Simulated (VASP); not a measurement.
**GaSb in VASP: a PBEsol single point**

GaSb (rocksalt), strained and with displaced atoms is computed at one geometry. Runs: PBEsol. The results are then set beside those of the unnamed code for the same cell. This is a trial cell built on a prototype, not taken from a measured structure, and it needn't be the compound's ground state.

Program: VASP 6.6.1. PAW datasets, plane waves. Values at 0 K without nuclear motion; spin polarisation is off, and the phase may be a hypothetical one.

The symmetry is P1 (No. 1, triclinic); conventional cell a = 3.999 Å, b = 4.033 Å, c = 4.093 Å, α = 61.7°, β = 61.1°, γ = 60.7°, 23.95 Å³ an atom. Around Ga lie 6 Sb at 2.71–3.05 Å; around Sb lie 6 Ga at 2.71–3.05 Å.

Structure file:

```cif
data_structure
_symmetry_space_group_name_H-M 'P 1'
_symmetry_Int_Tables_number 1
_cell_length_a 4.0933
_cell_length_b 3.9986
_cell_length_c 4.0329
_cell_angle_alpha 60.690
_cell_angle_beta 61.736
_cell_angle_gamma 61.106
_cell_volume 47.90
loop_
_atom_site_label
_atom_site_type_symbol
_atom_site_fract_x
_atom_site_fract_y
_atom_site_fract_z
_atom_site_occupancy
Ga1 Ga 0.00790 0.02080 0.99610 1
Sb1 Sb 0.52310 0.47030 0.54010 1
```

| level | gap (eV) | pressure (GPa) | largest force (eV/Å) | unnamed code: gap (eV) | unnamed code: pressure (GPa) | unnamed code: force (eV/Å) |
| --- | --- | --- | --- | --- | --- | --- |
| PBEsol | -3.31* | -1.10 | 0.350 | -3.30 | -1.20 | 0.342 |

A negative gap is an overlap of bands. A star marks a gap among the mesh's points alone.

What this shows: No gap over 0.02 eV opens. Spin-orbit coupling is left out, though the cell holds Sb (Z = 51); in an element this heavy it can shift bands and gaps by tenths of an eV. Forces up to 0.35 eV/Å (PBEsol) show atoms off their equilibrium places at that level. Datasets and cutoffs are each program's own. VASP's cell holds 18 valence electrons and the unnamed code's 28.

**Question.** Which input and command would start the first run of this session?

One input that does so (others would too):

INCAR

```
ENCUT = 520.000000
SIGMA = 0.020000
EDIFF = 1.00e-07
GGA = PS
PREC = Accurate
IBRION = -1
ISIF = 2
ISMEAR = -1
NBANDS = 16
NELM = 120
NSW = 0
LASPH = .TRUE.
LCHARG = .TRUE.
LELF = .TRUE.
LWAVE = .FALSE.
LREAL = .FALSE.
```

KPOINTS

```
KPOINTS created by Atomic Simulation Environment
0
Gamma
6 6 6
0 0 0
```

POSCAR

```
Ga Sb
 1.0000000000000000
    -0.0890000000000000    2.8860000000000001    2.9014000000000002
     2.8260999999999998   -0.0163000000000000    2.8287000000000000
     2.8578999999999999    2.8451000000000000   -0.0481000000000000
 Ga  Sb
   1   1
Cartesian
  2.9048339699999999  2.8564644700000001  0.0338456100000000
  2.8261107200000000  3.0386392200000003  2.8220811400000003
```

Potentials: the recommended PBE PAW datasets, 18 valence electrons in the neutral cell.

Started as:

```console
$ mpirun -np 1 vasp_std
```

The PBEsol single point behind this (2 atoms in its input) took 54 s (wall time) on one MPI rank of Intel Xeon Platinum 8488C. The host was shared with other jobs, which can slow a run.
